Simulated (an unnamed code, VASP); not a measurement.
# Two plane-wave programs on YN

POSCAR

```
YN
1.0
   -0.0958674763      2.5378544009      2.5378544009
    2.5378544009     -0.0958674763      2.5378544009
    2.5378544009      2.5378544009     -0.0958674763
Y N
1 1
Direct
   -0.0035851115     -0.0035851115     -0.0035851115
    0.2535851115      0.2535851115      0.2535851115
```

The input INCAR.step1:

```
PREC     = Accurate       # precision mode
ENCUT    = 520            # plane-wave cutoff, eV
EDIFF    = 1E-5           # SCF threshold, eV
ISMEAR   = 0              # smearing method
SIGMA    = 0.01           # smearing width, eV
LREAL    = F              # projectors in reciprocal space
LASPH    = T              # aspherical terms in the spheres
NELM     = 100            # most SCF steps
ALGO     = Normal         # electronic algorithm
ISIF     = 2              # what is computed and relaxed
LWAVE    = T              # write WAVECAR
GGA      = PE             # functional
NBANDS   = 15             # bands
```

File INCAR.step2:

```
PREC     = Accurate       # precision mode
ENCUT    = 520            # plane-wave cutoff, eV
EDIFF    = 1E-7           # SCF threshold, eV
ISMEAR   = 0              # smearing method
SIGMA    = 0.01           # smearing width, eV
LREAL    = F              # projectors in reciprocal space
LASPH    = T              # aspherical terms in the spheres
NELM     = 100            # most SCF steps
ALGO     = Normal         # electronic algorithm
ISIF     = 2              # what is computed and relaxed
LWAVE    = F              # write WAVECAR
LCHARG   = T              # write CHGCAR
GGA      = PE             # functional
LHFCALC  = T              # exact exchange
HFSCREEN = 0.2079         # screening, 1/A
PRECFOCK = Normal       
LELF     = T              # ELF
LVHAR    = T            
ISTART   = 1            
NBANDS   = 15             # bands
```

KPOINTS

```
regular mesh
0
Gamma
  6 6 6
```

Input for the unnamed code:

```yaml
crystal:
  lattice:
    - [-0.0958674763, 2.5378544009, 2.5378544009]
    - [2.5378544009, -0.0958674763, 2.5378544009]
    - [2.5378544009, 2.5378544009, -0.0958674763]
  atoms:
    - { symbol: "Y", position: [-0.0035851115, -0.0035851115, -0.0035851115] }
    - { symbol: "N", position: [0.2535851115, 0.2535851115, 0.2535851115] }
kpoints:
  mp_grid: { grid: [6, 6, 6] }
  band_path:
    path:
      - [0.0, 0.0, 0.0]
      - [-0.5, -0.5, 0.0]
      - [-0.375, -0.375, 0.25]
      - [-0.375, 0.0, 0.375]
      - [0.0, 0.0, 0.5]
      - [-0.5, -0.25, 0.25]
      - [0.25, -0.5, -0.25]
    npoints: 1
hamiltonian:
  xc: hse06
scf:
  occupations: { method: fixed }
  n_extra_bands: 4
output:
  forces: true
  stress: true
  eigenvalues: true
  write_density: true
  write_potential: true
  elf: true
  volumetric_format: npy
```

Change from the starting cell: shear_111 strain -5.5%.

Alike in both runs: task single point; functional HSE06; k mesh 6 × 6 × 6; no spin polarisation.

|  | VASP | unnamed code |
| --- | --- | --- |
| version | VASP 6.6.1 | unnamed code |
| potentials or method | VASP PAW PBE potentials, release 64 (Y_sv, N) | plane waves, PAW |
| plane-wave cutoff (eV) | 520 | 420 |
| occupations | gaussian, width 0.01 eV | fixed |
| valence electrons in the cell | 16 | 16 |

The unnamed code gave:

```
gap on the k mesh at the Fermi level (eV)       : 3.22
pressure (GPa)                                  : 6.0
largest component of the traceless stress (GPa) : 1.80
rms of the force components (eV/Å)              : 0.008
```

What did VASP give for the same quantities?

gap on the k mesh at the Fermi level (eV): 3.19; pressure (GPa): 5.7; largest component of the traceless stress (GPa): 1.82; rms of the force components (eV/Å): 0.009.

Atom by atom the forces differ by 0.001 eV/Å (rms over components). The unnamed code warned: «stress_exchange_threshold_loose».

Caveats: the PAW data sets were made with another functional, which shifts forces and pressure a little (VASP). A k mesh can miss the band edges.

Cost of the runs:

- unnamed code: 51 s of wall time on 4 threads (processor not recorded), started by `dft run input.yaml --threads 4 --pin off --max-ram 3686MiB --backend cpu --events-out ev --progress --plain --runs-dir out`.

Each time is that of a single run on a shared host, so it is rough. A time includes anything else that the run computed. The unnamed code was a development build. These times show the scale of the cost.
